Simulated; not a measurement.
# Zn2SeS: the cell at several levels of theory, part 2 of 2

The system is Zn2SeS, ordered on the rocksalt lattice (P4/mmm) with 4 atoms a cell, a generated structure that needn't be the ground state.

Plane waves. The steps go on from the part before.

### 3 Relaxing with r2SCAN

The cell of step 2 is the starting point.

File input.yaml:

```yaml
crystal:
  lattice:
    - [3.7111555095, 0.0, 0.0]
    - [0.0, 3.7111555095, 0.0]
    - [0.0, 0.0, 5.2308364087]
  atoms:
    - { symbol: S, position: [0.0, 0.0, 0.0] }
    - { symbol: Zn, position: [0.0, 0.0, 0.5] }
    - { symbol: Se, position: [0.5, 0.5, 0.5] }
    - { symbol: Zn, position: [0.5, 0.5, 0.0] }
kpoints:
  mp_grid: { grid: [6, 6, 4] }
hamiltonian:
  xc: r2scan
scf:
  occupations: { method: fermi_dirac, width: 0.02 }
relax:
  f_tol: 0.005
  cell: {}
output:
  write_density: true
  write_potential: true
  elf: true
  volumetric_format: npy
```

Started as:

```bash
$ dft run input.yaml --threads 2 --pin off --max-ram 2211MiB --backend cpu --events-out ev --progress --plain --runs-dir out
```

Log:

```text
Warning: RAYON_NUM_THREADS=2 ignored (pool sized by the plan → 2); use --threads N
Engine: dft, aarch64-unknown-linux-gnu
Pseudopotentials: kind: paw
Pseudopotential: S, paw, valence charge 6, recommended cutoff 500 eV (meta_gga), S.paw
Pseudopotential: Zn, paw, valence charge 12, recommended cutoff 500 eV (meta_gga), Zn.paw
Pseudopotential: Se, paw, valence charge 16, recommended cutoff 500 eV (meta_gga), Se.paw
Functional definition: r2SCAN
  parameter k0 = 0.174
  parameter k1 = 0.065
  parameter a1 = 4.9479
  exchange = r2scan_x(k0 = k0, k1 = k1, a1 = a1)
  correlation = r2scan_c
Crystal: 4 atoms, lattice volume = 72.043 Å³
Basis set: ecut = 500 eV, 1875 PW (Γ), exchange–correlation on 120×120×160 points (64 copies of the dense FFT grid, shifted against one another)
Bands: 28, of which v1, the nominal top of the filled ones, is band 23 counted from 1 (22 counted from 0)
Symmetry: 16 space group operations
Space group: P4/mmm (ITA 123), of the structure as read, at distance tolerance 4.2e-5 Å
k-points: 30 of 144
Non-local potential: S, projectors of the file, l = 0: 2, l = 1: 2, l = 2: 2
Non-local potential: Zn, projectors of the file, l = 0: 2, l = 1: 2, l = 2: 3, l = 3: 1
Non-local potential: Se, projectors of the file, l = 0: 2, l = 1: 2, l = 2: 3, l = 3: 1
PAW form: soft (Blöchl's): semilocal exchange-correlation on the pseudo side does not see the compensation charge
PAW frozen core: S, regenerated for the run's functional (the file was generated under x = pbe(κ = 0.804, μ = 0.2195149727645171), c = pbe(β = 0.06672455060314922))
PAW frozen core: Zn, regenerated for the run's functional (the file was generated under x = pbe(κ = 0.804, μ = 0.2195149727645171), c = pbe(β = 0.06672455060314922))
PAW frozen core: Se, regenerated for the run's functional (the file was generated under x = pbe(κ = 0.804, μ = 0.2195149727645171), c = pbe(β = 0.06672455060314922))
PAW one-centre angular grid: S, 302 points (default); XC on 160 Gauss nodes
PAW one-centre angular grid: Zn, 590 points (default); XC on 261 of its mesh's 2673 points in the sphere
PAW one-centre angular grid: Se, 590 points (default); XC on 160 Gauss nodes
Initial density: superposition of atomic densities (neutral atoms: chi_scale 0, normalization atom), corrected by the library's trained network
Initial wavefunctions: pseudopotential atomic-orbital guess
Functional: x = r2scan, c = r2scan; τ floored in thin density (d = 2e-4 eV/Å³)
SCF iter   1: F=—  HF=-13037.590364 eV  |F-HF|=—  |Δ(HF+E_count)|=         —  Δρ=1.75e-2  dr2=1.06e-1  dr2_τ=9.51e-3  ethr=1.77e-3  ⟨swp⟩=6.1  Hψ=3935  notcnv=0
preconditioner: auto → Kerker (q_TF=auto, 2.532 Å⁻¹)  [metal: Δε(μ)=0.006 eV  Ē_g=11.643 eV  σ=0.020 eV  W_gap=0.08  n_scr=20 (ndim 8)  ℏωp=26.2 eV  f_vac=0.000  D(μ)=1.10/eV (n_scr^D=2)]
SCF iter   2: F=—  HF=-13037.594297 eV  |F-HF|=—  |Δ(HF+E_count)|=   3.93e-3  Δρ=4.76e-3  dr2=1.42e-2  dr2_τ=5.10e-4  ethr=2.31e-4  ⟨swp⟩=2.1  Hψ=1705  notcnv=0  defer=28
SCF iter   3: F=—  HF=-13037.592728 eV  |F-HF|=—  |Δ(HF+E_count)|=   1.57e-3  Δρ=4.46e-3  dr2=8.97e-3  dr2_τ=4.19e-5  ethr=3.08e-5  ⟨swp⟩=2.0  Hψ=1414  notcnv=0  defer=28
SCF iter   4: F=—  HF=-13037.591597 eV  |F-HF|=—  |Δ(HF+E_count)|=   1.13e-3  Δρ=7.10e-4  dr2=2.96e-4  dr2_τ=8.49e-6  ethr=1.95e-5  ⟨swp⟩=2.5  Hψ=1405  notcnv=0  defer=28
SCF iter   5: F=—  HF=-13037.591719 eV  |F-HF|=—  |Δ(HF+E_count)|=   1.22e-4  Δρ=3.05e-4  dr2=5.66e-5  dr2_τ=2.10e-6  ethr=6.43e-7  ⟨swp⟩=2.0  Hψ=1546  notcnv=0  defer=28
SCF iter   6: F=—  HF=-13037.591716 eV  |F-HF|=—  |Δ(HF+E_count)|=   3.75e-6  Δρ=1.08e-4  dr2=6.52e-6  dr2_τ=7.02e-8  ethr=1.23e-7  ⟨swp⟩=2.0  Hψ=1504  notcnv=0  defer=28
SCF iter   7: F=—  HF=-13037.591719 eV  |F-HF|=—  |Δ(HF+E_count)|=   3.49e-6  Δρ=6.98e-5  dr2=1.71e-6  dr2_τ=3.37e-8  ethr=1.42e-8  ⟨swp⟩=2.0  Hψ=1312  notcnv=0  defer=28
SCF iter   8: F=—  HF=-13037.591719 eV  |F-HF|=—  |Δ(HF+E_count)|=   6.88e-7  Δρ=1.86e-5  dr2=2.15e-7  dr2_τ=6.66e-9  ethr=3.71e-9  ⟨swp⟩=2.0  Hψ=1315  notcnv=0  defer=28
SCF iter   9: F=-13037.591719 eV  HF=-13037.591719 eV  |F-HF|=5.08e-9  |Δ(HF+E_count)|=   1.92e-8  Δρ=4.36e-6  dr2=8.53e-9  dr2_τ=4.77e-10  ethr=2.17e-10  ⟨swp⟩=7.4  Hψ=4972  notcnv=0
SCF 1 converged in 9 iterations: F = -13037.591719 eV  dr2 = 8.53e-9
relax step   1: F+E_penalty+E_count = -13037.59171852 eV  Δ(F+E_penalty+E_count) = +0.000e0 eV  max|allowed force component| = 9.940e-29 eV/Å  Δτ_max = 0.0000 Å  P = -2.289 GPa  Ω = 72.043 Å³  (9 SCF iters, dr2 threshold 1.00e-7 eV, accepted)
Crystal: 4 atoms, lattice volume = 69.996 Å³
Basis set: ecut = 500 eV, 1787 PW (Γ), exchange–correlation on 120×120×160 points (64 copies of the dense FFT grid, shifted against one another)
Initial density: handed on by an earlier stage of this run
Initial wavefunctions: those handed on with the density
iter 1 solved again at ethr=3.59e-6 eV; its pass at ethr=3.10e-3 eV (dr2=1.65e-3 eV) is discarded
SCF iter   1: F=—  HF=-13037.592003 eV  |F-HF|=—  |Δ(HF+E_count)|=         —  Δρ=1.18e-3  dr2=1.64e-3  dr2_τ=3.73e-3  ethr=3.59e-6  ⟨swp⟩=1.5  Hψ=4193  notcnv=0
preconditioner: auto → Resta (q_TF=auto, 2.544 Å⁻¹)  ε∞=6.2  [insulator: Δε(μ)=0.064 eV  Ē_g=11.632 eV  σ=0.020 eV  W_gap=0.64  n_scr=20 (ndim 8)  ℏωp=26.6 eV  f_vac=0.000  D(μ)=0.80/eV (n_scr^D=2)  ε∞_Penn≈6.2]
SCF iter   2: F=—  HF=-13037.606491 eV  |F-HF|=—  |Δ(HF+E_count)|=   1.45e-2  Δρ=7.60e-4  dr2=4.55e-4  dr2_τ=2.11e-5  ethr=3.57e-6  ⟨swp⟩=2.0  Hψ=1531  notcnv=0
SCF iter   3: F=—  HF=-13037.606452 eV  |F-HF|=—  |Δ(HF+E_count)|=   3.85e-5  Δρ=4.54e-4  dr2=1.54e-4  dr2_τ=1.80e-6  ethr=9.89e-7  ⟨swp⟩=2.8  Hψ=1557  notcnv=0
SCF iter   4: F=—  HF=-13037.606474 eV  |F-HF|=—  |Δ(HF+E_count)|=   2.20e-5  Δρ=2.59e-4  dr2=2.16e-5  dr2_τ=6.16e-7  ethr=3.35e-7  ⟨swp⟩=2.0  Hψ=1357  notcnv=0
SCF iter   5: F=—  HF=-13037.606467 eV  |F-HF|=—  |Δ(HF+E_count)|=   7.89e-6  Δρ=6.03e-5  dr2=2.60e-6  dr2_τ=6.34e-8  ethr=4.69e-8  ⟨swp⟩=2.0  Hψ=1296  notcnv=0
SCF iter   6: F=—  HF=-13037.606467 eV  |F-HF|=—  |Δ(HF+E_count)|=   6.11e-7  Δρ=2.98e-5  dr2=4.73e-7  dr2_τ=1.66e-8  ethr=5.65e-9  ⟨swp⟩=2.0  Hψ=1454  notcnv=0
SCF iter   7: F=-13037.606467 eV  HF=-13037.606467 eV  |F-HF|=1.20e-8  |Δ(HF+E_count)|=   1.23e-7  Δρ=1.27e-5  dr2=1.15e-7  dr2_τ=3.31e-9  ethr=8.70e-10  ⟨swp⟩=7.9  Hψ=6286  notcnv=0
SCF 2 converged in 7 iterations: F = -13037.606467 eV  dr2 = 1.15e-7
relax step   2: F+E_penalty+E_count = -13037.60646703 eV  Δ(F+E_penalty+E_count) = -1.475e-2 eV  max|allowed force component| = 1.735e-29 eV/Å  Δτ_max = 0.0000 Å  P = +0.124 GPa  Ω = 69.996 Å³  energy of the carried Pulay correction = +4.532e-4 eV  (7 SCF iters, dr2 threshold 4.00e-7 eV, accepted)
Crystal: 4 atoms, lattice volume = 70.095 Å³
iter 1 solved again at ethr=8.45e-9 eV; its pass at ethr=3.10e-3 eV (dr2=3.89e-6 eV) is discarded
SCF iter   1: F=—  HF=-13037.606469 eV  |F-HF|=—  |Δ(HF+E_count)|=         —  Δρ=6.05e-5  dr2=3.31e-6  dr2_τ=1.06e-5  ethr=8.45e-9  ⟨swp⟩=2.5  Hψ=4021  notcnv=0
preconditioner: auto → Resta (q_TF=auto, 2.543 Å⁻¹)  ε∞=6.3  [insulator: Δε(μ)=0.056 eV  Ē_g=11.612 eV  σ=0.020 eV  W_gap=0.59  n_scr=20 (ndim 8)  ℏωp=26.6 eV  f_vac=0.000  D(μ)=0.85/eV (n_scr^D=2)  ε∞_Penn≈6.3]
SCF iter   2: F=—  HF=-13037.606506 eV  |F-HF|=—  |Δ(HF+E_count)|=   3.77e-5  Δρ=4.28e-5  dr2=1.30e-6  dr2_τ=4.85e-8  ethr=7.20e-9  ⟨swp⟩=2.2  Hψ=1390  notcnv=0
SCF iter   3: F=—  HF=-13037.606506 eV  |F-HF|=—  |Δ(HF+E_count)|=   5.54e-8  Δρ=2.37e-5  dr2=3.74e-7  dr2_τ=6.43e-9  ethr=2.84e-9  ⟨swp⟩=2.9  Hψ=1401  notcnv=0
SCF iter   4: F=-13037.606506 eV  HF=-13037.606506 eV  |F-HF|=6.48e-8  |Δ(HF+E_count)|=   8.02e-8  Δρ=1.24e-5  dr2=5.03e-8  dr2_τ=1.43e-9  ethr=2.94e-10  ⟨swp⟩=7.9  Hψ=5460  notcnv=0
SCF 3 converged in 4 iterations: F = -13037.606506 eV  dr2 = 5.03e-8
relax step   3: F+E_penalty+E_count = -13037.60650623 eV  Δ(F+E_penalty+E_count) = -3.920e-5 eV  max|allowed force component| = 4.851e-29 eV/Å  Δτ_max = 0.0000 Å  P = -0.002 GPa  Ω = 70.095 Å³  energy of the carried Pulay correction = +4.310e-4 eV  (4 SCF iters, dr2 threshold 1.35e-7 eV, accepted)
Crystal: 4 atoms, lattice volume = 70.106 Å³
iter 1 solved again at ethr=8.52e-10 eV; its pass at ethr=3.10e-3 eV (dr2=3.92e-7 eV) is discarded
SCF iter   1: F=—  HF=-13037.606516 eV  |F-HF|=—  |Δ(HF+E_count)|=         —  Δρ=3.21e-5  dr2=4.51e-7  dr2_τ=1.56e-6  ethr=8.52e-10  ⟨swp⟩=3.0  Hψ=4474  notcnv=0
preconditioner: auto → Resta (q_TF=auto, 2.543 Å⁻¹)  ε∞=6.3  [insulator: Δε(μ)=0.057 eV  Ē_g=11.612 eV  σ=0.020 eV  W_gap=0.59  n_scr=20 (ndim 8)  ℏωp=26.6 eV  f_vac=0.000  D(μ)=0.84/eV (n_scr^D=2)  ε∞_Penn≈6.3]
SCF iter   2: F=—  HF=-13037.606520 eV  |F-HF|=—  |Δ(HF+E_count)|=   3.50e-6  Δρ=1.34e-5  dr2=8.38e-8  dr2_τ=3.65e-9  ethr=8.52e-10  ⟨swp⟩=2.3  Hψ=1406  notcnv=0
SCF iter   3: F=—  HF=-13037.606520 eV  |F-HF|=—  |Δ(HF+E_count)|=   1.83e-8  Δρ=6.98e-6  dr2=2.16e-8  dr2_τ=5.41e-10  ethr=1.82e-10  ⟨swp⟩=2.2  Hψ=1264  notcnv=0
SCF iter   4: F=-13037.606520 eV  HF=-13037.606520 eV  |F-HF|=3.02e-10  |Δ(HF+E_count)|=   5.31e-9  Δρ=2.20e-6  dr2=2.93e-9  dr2_τ=1.57e-10  ethr=2.97e-11  ⟨swp⟩=7.0  Hψ=4717  notcnv=0
SCF 4 converged in 4 iterations: F = -13037.606520 eV  dr2 = 2.93e-9
relax step   4: F+E_penalty+E_count = -13037.60651961 eV  Δ(F+E_penalty+E_count) = -1.337e-5 eV  max|allowed force component| = 2.948e-29 eV/Å  Δτ_max = 0.0000 Å  P = -0.017 GPa  Ω = 70.106 Å³  energy of the carried Pulay correction = +4.284e-4 eV  (4 SCF iters, dr2 threshold 1.36e-8 eV, accepted)
Basis set: ecut = 500 eV, 1787 PW (Γ), exchange–correlation on 108×108×160 points (64 copies of the dense FFT grid, shifted against one another)
Initial wavefunctions: pseudopotential atomic-orbital guess (no wavefunctions were taken with the density)
iter 1 solved again at ethr=6.14e-8 eV; its pass at ethr=3.10e-3 eV (dr2=2.82e-5 eV) is discarded
SCF iter   1: F=—  HF=-13037.606137 eV  |F-HF|=—  |Δ(HF+E_count)|=         —  Δρ=3.15e-5  dr2=2.02e-7  dr2_τ=1.50e-7  ethr=6.14e-8  ⟨swp⟩=2.8  Hψ=6004  notcnv=0
SCF iter   2: F=—  HF=-13037.606135 eV  |F-HF|=—  |Δ(HF+E_count)|=   1.71e-6  Δρ=3.13e-5  dr2=3.13e-7  dr2_τ=1.25e-8  ethr=4.40e-10  ⟨swp⟩=2.0  Hψ=1446  notcnv=0
SCF iter   3: F=—  HF=-13037.606135 eV  |F-HF|=—  |Δ(HF+E_count)|=   4.11e-8  Δρ=4.40e-6  dr2=2.63e-9  dr2_τ=1.82e-9  ethr=4.40e-10  ⟨swp⟩=2.0  Hψ=1291  notcnv=0
SCF iter   4: F=—  HF=-13037.606135 eV  |F-HF|=—  |Δ(HF+E_count)|=   2.61e-8  Δρ=1.10e-6  dr2=4.63e-10  dr2_τ=1.64e-11  ethr=5.72e-12  ⟨swp⟩=2.6  Hψ=1534  notcnv=0
SCF iter   5: F=—  HF=-13037.606135 eV  |F-HF|=—  |Δ(HF+E_count)|=   2.87e-9  Δρ=4.68e-7  dr2=7.33e-11  dr2_τ=4.35e-12  ethr=1.01e-12  ⟨swp⟩=2.0  Hψ=1360  notcnv=0
SCF iter   6: F=-13037.606135 eV  HF=-13037.606135 eV  |F-HF|=3.64e-12  |Δ(HF+E_count)|=  5.46e-12  Δρ=2.30e-7  dr2=1.58e-11  dr2_τ=1.99e-12  ethr=1.00e-12  ⟨swp⟩=5.9  Hψ=4021  notcnv=0
SCF 5 converged in 6 iterations: F = -13037.606135 eV  dr2 = 1.58e-11
relax step   5: F+E_penalty+E_count = -13037.60613482 eV  Δ(F+E_penalty+E_count) = +3.848e-4 eV  max|allowed force component| = 4.842e-29 eV/Å  Δτ_max = 0.0000 Å  P = -0.024 GPa  Ω = 70.106 Å³  stress off target by 4.50e-2 GPa  SCF on the basis re-selected at this cell (its energy is not comparable with the rows above)  (6 SCF iters)
basis re-selected at this cell: Δ(F+E_penalty+E_count) = +3.848e-4 eV, ΔP = -0.007 GPa vs the last step (what re-selecting the basis moved, of the pressure what is left beyond the Pulay correction that the steps carried, after the strain that the cell walked since its last selection, with what the two solves' SCF thresholds leave and, on support functions, any second-order correction that the steps lacked; it is no measure of the basis error at this ecutwfc). The dense FFT grid was sized anew with the basis: this SCF ran on 27×27×40 points, the steps before it on 30×30×40, so part of this shift can come from that change (see relax.cell in the input reference). This SCF's stress stands 4.50e-2 GPa from its target on what of the cell is left free (relax.cell.stress_tol is 5.00e-2 GPa) and its largest allowed force component is 4.84e-29 eV/Å (relax.f_tol is 5.00e-3 eV/Å): within both
SCF converged after 6 iterations
Free energy (F): -13037.606135 eV
Harris-Foulkes:  -13037.606135 eV  (|F-HF|=3.64e-12)
Internal energy: -13037.605020 eV  (E = F + TS)
E sigma→0 (E₀):  -13037.605577 eV
Entropy (-TS):   -0.001115 eV (-0.279 meV/atom)
Fermi energy:    8.879917 eV
--- Per-component energies (eV) ---
  E_band       = -289.837476
  E_kinetic    = 487.705967
  E_local      = -5864.432905  (includes V_loc(G=0)·N_el)
  E_nonlocal   = 674.147235
  E_hartree    = 2666.080297
  E_xc         = -437.189571
  E_vxc        = -305.596308  (∫ρ·V_xc dr)
  E_paw        = -6240.232787  (= ΣΔE_a)
  E_vpaw       = -628.561766  (= ΣTr[D̂ρ^β])
  E_aug_tail   = -0.000330  (compensation charges beyond the density's cutoff)
  E_vtau       = 14.740085  (kinetic-family band-sum trace: ∫τ·v_τ [+ j·A + Jᵃ·Aᵃ] dr)
  E_ewald      = -4321.443152
  E_core_change = -2.239774  (= ΣΔE_core)
  E_smearing   = -0.001115  (= −TS)
  E_closure    = 0.000000  (closes the sum)
  Σ components = -13037.606135   (vs F -13037.606135, Δ=0.00e0)
--- Forces (eV/Å), atoms counted from 1 ---
  atom   1  S      0.00000000    -0.00000000    -0.00000000
  atom   2  Zn    -0.00000000     0.00000000     0.00000000
  atom   3  Se    -0.00000000    -0.00000000    -0.00000000
  atom   4  Zn    -0.00000000    -0.00000000     0.00000000
  max |Σ_I F_I| component: 6.98e-29 eV/Å
--- Stress (GPa, compression-positive) ---
       -0.045009       0.000000      -0.000000
        0.000000      -0.045009       0.000000
       -0.000000       0.000000       0.017994
  P = ⅓ Tr σ = -0.0240 GPa (-0.240 kbar)
--- Band table (eV; the first three rows and the last of 30) ---
  k-point 0: bands = ["-38.8995", "-38.8935", "-38.8927", "-38.8866", "-38.8866", "-5.6451", "-3.7295", "1.9965", "2.0720", "2.1410", "2.1532", "2.1532", "2.2246", "2.2841", "2.3703", "2.3703", "2.7417", "3.5245", "6.2502", "6.2502", "8.2711", "8.2805", "8.2805", "8.5850", "10.9237", "14.4443", "18.1735", "18.1735"]
  k-point 1: bands = ["-38.8995", "-38.8935", "-38.8927", "-38.8866", "-38.8866", "-5.4278", "-4.0030", "2.0048", "2.0300", "2.0517", "2.0753", "2.1614", "2.1614", "2.2169", "2.2809", "2.3326", "2.3326", "4.6292", "6.5279", "6.5279", "7.1324", "7.9542", "7.9542", "9.4318", "12.5564", "14.7416", "16.7096", "17.0457"]
  k-point 2: bands = ["-38.8995", "-38.8935", "-38.8927", "-38.8866", "-38.8866", "-5.0495", "-4.4433", "1.8429", "1.8563", "2.0138", "2.0787", "2.1755", "2.1755", "2.2087", "2.2776", "2.2898", "2.2898", "5.7508", "5.9059", "7.1742", "7.1742", "7.2601", "7.2601", "11.7369", "11.9867", "15.5850", "15.6795", "16.6727"]
  k-point 29: bands = ["-38.9001", "-38.8928", "-38.8910", "-38.8868", "-38.8868", "-3.8998", "-3.4219", "1.9293", "1.9393", "2.0620", "2.0620", "2.1524", "2.1524", "2.2595", "2.4376", "2.5476", "2.6923", "4.6406", "4.6406", "4.9276", "4.9276", "5.1364", "5.1880", "12.1596", "12.9236", "15.6894", "16.0067", "17.4543"]
--- Relaxed structure (4 steps of the walk, 4 accepted, 1 SCFs on fresh bases) ---
  F+E_penalty+E_count = -13037.60613482 eV   max|allowed force component| = 4.842e-29 eV/Å   (the final SCF, on the basis selected at the relaxed cell)
  cell:  # Å, volume = 70.1063 Å³
    - [3.674767890930566, -3.4354462098868305e-34, 0.0]
    - [-3.4354462098868305e-34, 3.674767890930566, 0.0]
    - [0.0, 0.0, 5.191550171521162]
  atoms:
    - { symbol: S, position: [-1.3953778075693335e-34, -1.3056119386451505e-34, 0.0] }
    - { symbol: Zn, position: [-2.546496794316918e-34, -2.327118386353301e-34, 0.5] }
    - { symbol: Se, position: [0.49999999999999994, 0.49999999999999994, 0.5] }
    - { symbol: Zn, position: [0.49999999999999994, 0.49999999999999994, 0.0] }
```

Wall time 19 s (2 threads of Arm Neoverse V2, shared host); peak memory 0.57 GiB.

The steps:

```csv
step,energy change (meV/atom),largest force (eV/Å),pressure (GPa),volume (Å³/atom)
1,0.0,0.0000,-2.29,18.011
2,-3.7,0.0000,0.12,17.499
3,-3.7,0.0000,0.00,17.524
4,-3.7,0.0000,-0.02,17.527
5,-3.6,0.0000,-0.02,17.527
```

Step 5 solves the same cell on a plane-wave basis chosen anew, so the energy can jump there without a move.

The table lists every geometry solved, with passes on a fresh basis, whose energies don't compare exactly with the rows above.

|  | before | after | change |
| --- | --- | --- | --- |
| a (Å) | 3.711 | 3.675 | -0.98 % |
| c (Å) | 5.231 | 5.192 | -0.75 % |
| volume (Å³/atom) | 18.011 | 17.527 | -2.69 % |
| shortest distance (Å) | 2.615 | 2.596 | -0.75 % |
| space group | P4/mmm | P4/mmm | same |

Density in a lattice plane of the grid's cell (edges 3.67 and 5.19 Å, at 0.500 of the third edge), which holds Se and Zn.

Ten even steps from '0' (0.04 e/Å³) to '9' (38.09 e/Å³):
```
0000000353000000
0000000010000000
0000000000000000
0000000000000000
0000000000000000
0000000000000000
0000000000000000
0000000111000000
0000001353100000
0000002696200000
0000001353100000
0000000111000000
0000000000000000
0000000000000000
0000000000000000
0000000000000000
0000000000000000
0000000010000000
0000000353000000
0000001696100000
```
Columns run along the first of these edges and rows up along the second, over one cell in 16 and 20 even steps from the bottom left corner. Atoms in the plane (fractional): Se at (0.50, 0.50), Zn at (0.50, 0.00).

ELF in the same plane.

Values, 12 rows by 8 columns:
```
0.07 0.09 0.13 0.09 0.02 0.09 0.13 0.09
0.03 0.06 0.11 0.15 0.16 0.15 0.11 0.06
0.02 0.06 0.26 0.47 0.51 0.47 0.26 0.06
0.04 0.20 0.62 0.77 0.80 0.77 0.62 0.20
0.08 0.40 0.75 0.71 0.50 0.71 0.75 0.40
0.10 0.47 0.77 0.52 0.11 0.52 0.77 0.47
0.08 0.40 0.75 0.71 0.50 0.71 0.75 0.40
0.04 0.20 0.62 0.77 0.80 0.77 0.62 0.20
0.02 0.06 0.26 0.47 0.51 0.47 0.26 0.06
0.03 0.06 0.11 0.15 0.16 0.15 0.11 0.06
0.07 0.09 0.13 0.09 0.02 0.09 0.13 0.09
0.08 0.11 0.14 0.02 0.00 0.02 0.14 0.11
```
Columns run along the first of these edges and rows up along the second, over one cell in 8 and 12 even steps from the bottom left corner. Atoms in the plane (fractional): Se at (0.50, 0.50), Zn at (0.50, 0.00).

Both are smooth fields of the valence electrons: close to the nuclei they are not physical.

Maxima of ELF outside the ion cores: 0.87 in the shell around S, 0.8 Å from S; 0.81 in the shell around Se, 0.8 Å from Se.

### 4 The cells side by side

This closing draws on all 2 parts.

| level | a (Å) | c (Å) | volume (Å³/atom) | space group | SCF geometries |
| --- | --- | --- | --- | --- | --- |
| PBE | 3.711 | 5.231 | 18.011 | P4/mmm | 8 |
| r2SCAN | 3.675 | 5.192 | 17.527 | P4/mmm | 5 |

In words: The first relaxation changed the volume by +26.9 % from the start. r2SCAN gives the smallest cell and PBE the largest; they differ by 2.8 % in volume, a mean of 0.9 % in length. The meshes differ: PBE 6×6×6, r2SCAN 6×6×4.
